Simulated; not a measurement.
The calculation used an electronic-structure code, DFT PBE, scalar-relativistic, plane waves, PAW. All cells share a 420 eV cutoff and Γ-centred k meshes spaced at most about 0.3 Å⁻¹ (about 0.25 or finer for metals, 2π included). Spin is collinear in cells that carry moments; the others ran without spin or lost their moments.

All energies are static (0 K, no zero-point motion).

Two relaxed structures of ScCdC4N4:

1. (no moments)

```yaml
crystal:
  lattice:
    - [7.99800, 0.00000, 0.00000]
    - [0.00000, 7.99800, 0.00000]
    - [0.00000, 0.00000, 3.71673]
  atoms:
    - { symbol: Sc, position: [0.50000, 0.50000, 0.00000] }
    - { symbol: Cd, position: [0.00000, 0.00000, 0.00000] }
    - { symbol: C, position: [0.20468, 0.79532, 0.00000] }
    - { symbol: C, position: [0.79532, 0.20468, 0.00000] }
    - { symbol: C, position: [0.20468, 0.20468, 0.00000] }
    - { symbol: C, position: [0.79532, 0.79532, 0.00000] }
    - { symbol: N, position: [0.30814, 0.69186, 0.00000] }
    - { symbol: N, position: [0.69186, 0.30814, 0.00000] }
    - { symbol: N, position: [0.30814, 0.30814, 0.00000] }
    - { symbol: N, position: [0.69186, 0.69186, 0.00000] }
```

2. (parallel moments up to 0.4 μB)

```yaml
crystal:
  lattice:
    - [6.50627, 0.00000, 0.00000]
    - [0.00000, 6.50627, 0.00000]
    - [0.00000, 0.00000, 6.50627]
  atoms:
    - { symbol: Sc, position: [0.00000, 0.00000, 0.00000] }
    - { symbol: Cd, position: [0.50000, 0.50000, 0.50000] }
    - { symbol: C, position: [0.20219, 0.20219, 0.20219] }
    - { symbol: C, position: [0.20219, 0.79781, 0.79781] }
    - { symbol: C, position: [0.79781, 0.20219, 0.79781] }
    - { symbol: C, position: [0.79781, 0.79781, 0.20219] }
    - { symbol: N, position: [0.30602, 0.30602, 0.30602] }
    - { symbol: N, position: [0.30602, 0.69398, 0.69398] }
    - { symbol: N, position: [0.69398, 0.30602, 0.69398] }
    - { symbol: N, position: [0.69398, 0.69398, 0.30602] }
```

Task: Which would you expect to be lower, and how large is the difference?

Result: Cell 1 is lower, by 12 meV/atom. Cell 1 has space group P4/mmm (No. 123), 23.8 Å³/atom and no gap on its mesh; cell 2 has space group P-43m (No. 215), 27.5 Å³/atom and no gap. The shortest distance is 1.17 Å (C–N) in cell 1 and 1.17 Å (C–N) in cell 2. Their magnetic states differ too. The denser one is the lower, and pressure would at first widen the difference. Even the lower one lies +0.25 eV/atom against the reference forms of the elements (uncorrected), so neither is stable at this level. In cell 1, Sc is surrounded by 4 N at 2.17 Å; Cd has 4 C at 2.32 Å; C is surrounded by 1 N at 1.17 Å and 1 Cd at 2.32 Å; N has 1 C at 1.17 Å and 1 Sc at 2.17 Å. In cell 2, Sc has 4 C at 2.28 Å; Cd has 4 N at 2.19 Å; C is surrounded by 1 N at 1.17 Å and 1 Sc at 2.28 Å; around N lie 1 C at 1.17 Å and 1 Cd at 2.19 Å. Both come from invented guesses. The lowest form computed isn't among them: it has space group P-43m (No. 215), 26.2 Å³/atom and lies 109 meV/atom below the best shown.

For metals, differences of a few meV/atom aren't resolved. A magnetic state wasn't ruled out in cells without spin, among them P4/mmm. Another magnetic order may lie lower. Cells relaxed within their symmetry can be saddle points. Some structure types and database cells were kept out of the candidates from the start, so a known form may be missing.
